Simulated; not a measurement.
# Cu2S: the cell at several levels of theory

An exercise on one series of results from a longer session: the logs are not shown, and one member is left open.

The runs shown are made with an electronic-structure code. PAW datasets, plane waves, zero pressure. These are computed values for a spin-unpolarised cell that may be hypothetical; none is a measurement.

### The cell

Space group Fm-3m (No. 225), cubic; a = 5.545 Å in the conventional setting, 14.21 Å³ an atom. Around S lie 8 Cu at 2.40 Å; around Cu lie 4 S at 2.40 Å.

The structure in full:

```cif
data_structure
_symmetry_space_group_name_H-M 'Fm-3m'
_symmetry_Int_Tables_number 225
_cell_length_a 5.5452
_cell_length_b 5.5452
_cell_length_c 5.5452
_cell_angle_alpha 90.000
_cell_angle_beta 90.000
_cell_angle_gamma 90.000
_cell_volume 170.51
loop_
_atom_site_label
_atom_site_type_symbol
_atom_site_symmetry_multiplicity
_atom_site_Wyckoff_symbol
_atom_site_fract_x
_atom_site_fract_y
_atom_site_fract_z
_atom_site_occupancy
S1 S 4 a 0.00000 0.00000 0.00000 1
Cu1 Cu 8 c 0.25000 0.75000 0.75000 1
```

Set-up of the first run:

input.yaml reads:

```yaml
crystal:
  lattice:
    - [0.0, 2.7726115071, 2.7726115071]
    - [2.7726115071, 0.0, 2.7726115071]
    - [2.7726115071, 2.7726115071, 0.0]
  atoms:
    - { symbol: S, position: [0.0, 0.0, 0.0] }
    - { symbol: Cu, position: [0.25, 0.25, 0.25] }
    - { symbol: Cu, position: [0.75, 0.75, 0.75] }
kpoints:
  mp_grid: { grid: [8, 8, 8] }
hamiltonian:
  xc: pbe
scf:
  occupations: { method: fermi_dirac, width: 0.02 }
relax:
  f_tol: 0.005
  cell: {}
output:
  write_density: true
  write_potential: true
  elf: true
  volumetric_format: npy
```

Command:

```bash
$ dft run input.yaml --threads 2 --pin off --max-ram 2211MiB --backend cpu --events-out ev --progress --plain --runs-dir out
```

Steps of the session up to this table: PBE: cell and atoms; Relaxation with r2SCAN; Relaxing with PBEsol; Relaxing with LDA; Relaxing with HSE06.

One table of the session follows, with a row left open; its other results are not shown here.

| level | a (Å) | volume (Å³/atom) |
| --- | --- | --- |
| PBE | 5.577 | 14.456 |
| r2SCAN | 5.529 | 14.086 |
| PBEsol | 5.471 | 13.649 |
| LDA | ? | ? |
| HSE06 | 5.586 | 14.528 |

Estimate the missing values for LDA.

As computed: a (Å): 5.409; volume (Å³/atom): 13.190. In the column «a (Å)» it is the lowest.

LDA gives the smallest cell and HSE06 the largest; they differ by 10.1 % in volume, a mean of 3.3 % in length. LDA's volume lies 8.8 % below PBE's. The meshes differ: PBE 8×8×8, r2SCAN 8×8×8, PBEsol 8×8×8, LDA 8×8×8, HSE06 6×6×6.

Wall times with 3 atoms in the input: PBE relaxation, 4.4 s; LDA relaxation, 5.2 s; PBEsol relaxation, 5.2 s; r2SCAN relaxation, 11 s; HSE06 relaxation, 1.9 min. They ran on 2 threads of Arm Neoverse V1. Each time covers all that its run computed. The hosts were shared with other jobs. The program was a development build.
